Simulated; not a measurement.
# TiSe under changes of volume

One of the cells (19.711 Å³/atom); the others are scaled copies at fixed shape and fractional positions:

```
CELL_PARAMETERS angstrom
3.40340 0.00000 0.00000
0.00000 3.40340 0.00000
0.00000 0.00000 3.40340
ATOMIC_POSITIONS crystal
Ti 0.00000 0.00000 0.00000
Se 0.50000 0.50000 0.50000
```

The cell comes from a database or a generator and needn't be the stable form of this composition.

| Property | Result |
| --- | --- |
| Program | unnamed code |
| Functional | PBE |
| Potentials or basis | built-in PAW |
| Cutoff | 420 eV (not typed: the program's choice for these potentials) |
| k mesh | 8 × 8 × 8 |
| Occupations | fermi-dirac, width 0.05 eV |
| Spin | no spin polarisation |

```csv
volume (Å³/atom),energy over the lowest point (meV/atom),pressure (GPa)
18.528,0.00,-10.8
18.923,28.19,-12.1
19.317,59.40,-13.2
19.711,93.24,-14.2
20.105,?,?
20.499,167.49,-15.8
20.894,207.30,-16.5
```

**Question.** What does the run at 20.105 Å³/atom give?

**Answer.** Energy over the lowest point 129.37 meV/atom; pressure -15.1 GPa.

Worked out: A Birch-Murnaghan fit of order 3 (a polynomial in V^(-2/3)) to the other rows has no minimum within the range. It gives 129.40 meV/atom at 20.105 Å³/atom, against the run's 129.37, and -dE/dV = -15.1 GPa, against -15.1.

Energies are extrapolated to zero smearing.

Timing: 7 timed runs behind this (PBE single point; inputs of 2 atoms) took 0.99 to 1.4 s of wall time each (median 1.1 s), on one thread of Intel Xeon at 2.3 GHz. Launch command: `dft run input.yaml --threads 1 --pin off --max-ram 3584MiB --backend cpu --events-out ev --progress --plain --runs-dir out`. The hosts were shared, so the times are rough. The program was a development build.
